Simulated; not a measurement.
Input, command and steps of a relaxation.

```yaml
crystal:
  lattice:
    - [4.1255414319, 0.0, 0.0]
    - [0.0, 4.1255414319, 0.0]
    - [0.0, 0.0, 4.1255414319]
  atoms:
    - { symbol: Li, position: [0.5, 0.0, 0.0] }
    - { symbol: Li, position: [0.0, 0.5, 0.0] }
    - { symbol: Li, position: [0.0, 0.0, 0.5] }
    - { symbol: Au, position: [0.0, 0.0, 0.0] }
basis:
  ecutwfc: 420
kpoints:
  mp_grid: { grid: [4, 4, 4] }
hamiltonian:
  xc: pbe
scf:
  occupations: { method: gaussian, width: 0.1 }
  lower_state_search: "off"
output:
  forces: true
  stress: true
  eigenvalues: true
relax:
  adjacent_minimum: "off"
  f_tol: 0.04
  max_steps: 70
  cell: { stress_tol: 0.4 }
```

```bash
dft run input.yaml --threads 1 --pin off --max-ram 2560MiB --backend cpu --events-out ev --progress --plain --runs-dir out
```

Method: DFT PBE, scalar-relativistic, plane waves, PAW.

Of 9 frames 9 are shown, positions in Å and forces in eV/Å; the SCF threshold varies from step to step. Steps run on the plane waves of an earlier cell, with a Pulay correction in the pressure. The basis is chosen afresh for the last frame, the zero of the energies, and at times for earlier ones too; energy and pressure step there, also at an unchanged geometry. Here that happened at step 6 (-27 meV/atom, 1.6 GPa); the frames before carry an error of that size.

```xyz
4
Lattice="4.1255 0.0000 0.0000 0.0000 4.1255 0.0000 0.0000 0.0000 4.1255" Properties=species:S:1:pos:R:3:forces:R:3 pbc="T T T" step=1 free_energy_over_end_meV_per_atom=706.56 pressure_GPa=26.25
Li    2.0628    0.0000    0.0000    0.0000    0.0000    0.0000
Li    0.0000    2.0628    0.0000    0.0000    0.0000    0.0000
Li    0.0000    0.0000    2.0628    0.0000    0.0000    0.0000
Au    0.0000    0.0000    0.0000    0.0000    0.0000    0.0000
4
Lattice="4.3267 0.0000 0.0000 0.0000 4.3267 0.0000 0.0000 0.0000 4.3267" Properties=species:S:1:pos:R:3:forces:R:3 pbc="T T T" step=2 free_energy_over_end_meV_per_atom=368.44 pressure_GPa=15.04
Li    2.1633    0.0000    0.0000    0.0000    0.0000    0.0000
Li    0.0000    2.1633    0.0000    0.0000    0.0000    0.0000
Li    0.0000    0.0000    2.1633    0.0000    0.0000    0.0000
Au    0.0000    0.0000    0.0000    0.0000    0.0000    0.0000
4
Lattice="4.5278 0.0000 0.0000 0.0000 4.5278 0.0000 0.0000 0.0000 4.5278" Properties=species:S:1:pos:R:3:forces:R:3 pbc="T T T" step=3 free_energy_over_end_meV_per_atom=163.23 pressure_GPa=7.84
Li    2.2639    0.0000    0.0000    0.0000    0.0000    0.0000
Li    0.0000    2.2639    0.0000    0.0000    0.0000    0.0000
Li    0.0000    0.0000    2.2639    0.0000    0.0000    0.0000
Au    0.0000    0.0000    0.0000    0.0000    0.0000    0.0000
4
Lattice="4.7289 0.0000 0.0000 0.0000 4.7289 0.0000 0.0000 0.0000 4.7289" Properties=species:S:1:pos:R:3:forces:R:3 pbc="T T T" step=4 free_energy_over_end_meV_per_atom=59.34 pressure_GPa=2.79
Li    2.3645    0.0000    0.0000    0.0000    0.0000    0.0000
Li    0.0000    2.3645    0.0000    0.0000    0.0000    0.0000
Li    0.0000    0.0000    2.3645    0.0000    0.0000    0.0000
Au    0.0000    0.0000    0.0000    0.0000    0.0000    0.0000
4
Lattice="4.8566 0.0000 0.0000 0.0000 4.8566 0.0000 0.0000 0.0000 4.8566" Properties=species:S:1:pos:R:3:forces:R:3 pbc="T T T" step=5 free_energy_over_end_meV_per_atom=40.43 pressure_GPa=0.04
Li    2.4283    0.0000    0.0000    0.0000    0.0000    0.0000
Li    0.0000    2.4283    0.0000    0.0000    0.0000    0.0000
Li    0.0000    0.0000    2.4283    0.0000    0.0000    0.0000
Au    0.0000    0.0000    0.0000    0.0000    0.0000    0.0000
4
Lattice="4.8566 0.0000 0.0000 0.0000 4.8566 0.0000 0.0000 0.0000 4.8566" Properties=species:S:1:pos:R:3:forces:R:3 pbc="T T T" step=6 free_energy_over_end_meV_per_atom=13.85 pressure_GPa=1.67
Li    2.4283    0.0000    0.0000    0.0000    0.0000    0.0000
Li    0.0000    2.4283    0.0000    0.0000    0.0000    0.0000
Li    0.0000    0.0000    2.4283    0.0000    0.0000    0.0000
Au    0.0000    0.0000    0.0000    0.0000    0.0000    0.0000
4
Lattice="4.9383 0.0000 0.0000 0.0000 4.9383 0.0000 0.0000 0.0000 4.9383" Properties=species:S:1:pos:R:3:forces:R:3 pbc="T T T" step=7 free_energy_over_end_meV_per_atom=3.10 pressure_GPa=0.73
Li    2.4691    0.0000    0.0000    0.0000    0.0000    0.0000
Li    0.0000    2.4691    0.0000    0.0000    0.0000    0.0000
Li    0.0000    0.0000    2.4691    0.0000    0.0000    0.0000
Au    0.0000    0.0000    0.0000    0.0000    0.0000    0.0000
4
Lattice="5.0056 0.0000 0.0000 0.0000 5.0056 0.0000 0.0000 0.0000 5.0056" Properties=species:S:1:pos:R:3:forces:R:3 pbc="T T T" step=8 free_energy_over_end_meV_per_atom=0.12 pressure_GPa=0.08
Li    2.5028    0.0000    0.0000    0.0000    0.0000    0.0000
Li    0.0000    2.5028    0.0000    0.0000    0.0000    0.0000
Li    0.0000    0.0000    2.5028    0.0000    0.0000    0.0000
Au    0.0000    0.0000    0.0000    0.0000    0.0000    0.0000
4
Lattice="5.0056 0.0000 0.0000 0.0000 5.0056 0.0000 0.0000 0.0000 5.0056" Properties=species:S:1:pos:R:3:forces:R:3 pbc="T T T" step=9 free_energy_over_end_meV_per_atom=0.00 pressure_GPa=0.07
Li    2.5028    0.0000    0.0000    0.0000    0.0000    0.0000
Li    0.0000    2.5028    0.0000    0.0000    0.0000    0.0000
Li    0.0000    0.0000    2.5028    0.0000    0.0000    0.0000
Au    0.0000    0.0000    0.0000    0.0000    0.0000    0.0000
```

The start puts this composition into another compound's structure type, which needn't suit it. The cell swells from 17.6 to 31.4 Å³ an atom, so the end can be far from any stable crystal. At the end the space group is Pm-3m (tolerance 0.05 Å).

It took 21 s on 1 thread of Intel(R) Xeon(R) Platinum 8259CL CPU @ 2.50GHz (Skylake/Cascade Lake) (shared host), peak memory 0.42 GiB.

The k mesh is coarse. Spin–orbit coupling is left out, which can shift energies with elements as heavy as these.